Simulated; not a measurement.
Phonon dispersion of SiTe2

The calculation used DFT PBE+D3(BJ), scalar-relativistic, plane waves, PAW. Plane waves to 420 eV; Γ-centred k mesh 12×12×12; Fermi-Dirac smearing of 0.15 eV. No spin polarisation. Phonons by linear response, acoustic sum rule imposed.

The cell, relaxed at this level:
```yaml
crystal:
  lattice:
    - [1.89268, 1.09274, 6.25624]
    - [-1.89268, 1.09274, 6.25624]
    - [0.00000, -2.18548, 6.25624]
  atoms:
    - { symbol: Si, position: [0.50000, 0.50000, 0.50000] }
    - { symbol: Te, position: [0.25295, 0.25295, 0.25295] }
    - { symbol: Te, position: [0.74705, 0.74705, 0.74705] }
```

The cell was found from a structure generator's guess, not taken from experiment. In a metal, frequencies and elastic constants depend on the k mesh and the smearing, soft modes and shear constants most. Some empty bands missed the eigensolver's threshold. Spin–orbit coupling is left out, which matters for heavy elements. The q mesh is coarse, so values between its points are rough.

Force constants from linear response on a 2×2×2 q mesh.

Path: Γ–T–H2 | H0–L–Γ–S0 | S2–F–Γ. Only the points of the 2×2×2 mesh were computed; the rest is interpolation, which is rough on so few points. On the mesh no mode is imaginary. Distance along the path (Å⁻¹), then the branches (cm⁻¹, negative for imaginary):
```
0.000  0 0 0 86 86 128 211 211 308
0.126  9 9 16 85 85 128 210 210 308
0.251  18 18 29 83 83 128 208 208 306
0.377  25 25 38 80 80 128 205 205 304
0.502  27 27 40 78 78 128 204 204 304
0.762  32 38 49 79 89 125 206 218 293
1.022  32 58 73 81 104 119 212 246 267
1.281  46 83 84 87 109 116 218 247 263
1.541  58 90 94 100 105 110 223 252 259
1.619  61 90 98 101 104 107 224 254 258
1.774  67 82 98 104 104 105 225 241 274
1.929  67 74 95 101 105 112 226 228 287
2.084  55 79 92 99 106 116 220 226 295
2.284  52 78 91 99 105 116 219 229 294
2.527  46 62 88 89 103 117 217 246 280
2.770  32 39 61 86 96 122 214 236 289
3.013  12 13 22 86 88 127 212 215 306
3.277  13 16 26 86 88 126 212 216 305
3.562  41 45 68 89 97 120 215 244 282
3.848  66 69 88 100 100 112 220 256 267
4.133  65 88 97 101 104 106 225 249 265
4.275  59 91 95 101 104 109 224 254 257
4.405  55 89 90 97 107 114 222 242 267
4.535  53 78 87 95 109 118 220 230 277
4.665  53 68 83 94 110 121 218 221 283
4.795  54 63 82 93 111 123 217 218 286
5.048  50 57 84 93 109 118 217 230 280
5.302  41 42 80 87 98 120 215 242 278
5.556  23 24 44 87 90 125 213 223 299
5.810  0 0 0 86 86 128 211 211 308
```

Cost: the PBE+D3(BJ) phonon run behind this took 8.3 min of wall time on 4 threads of Intel Xeon 6975P-C (Granite Rapids), with a peak memory of 3.7 GiB. Command: `dft run input.yaml --threads 4 --pin off --max-ram 8192MiB --backend cpu --events-out ev --progress --plain --runs-dir out`. The host was shared with other jobs. The program was a development build.
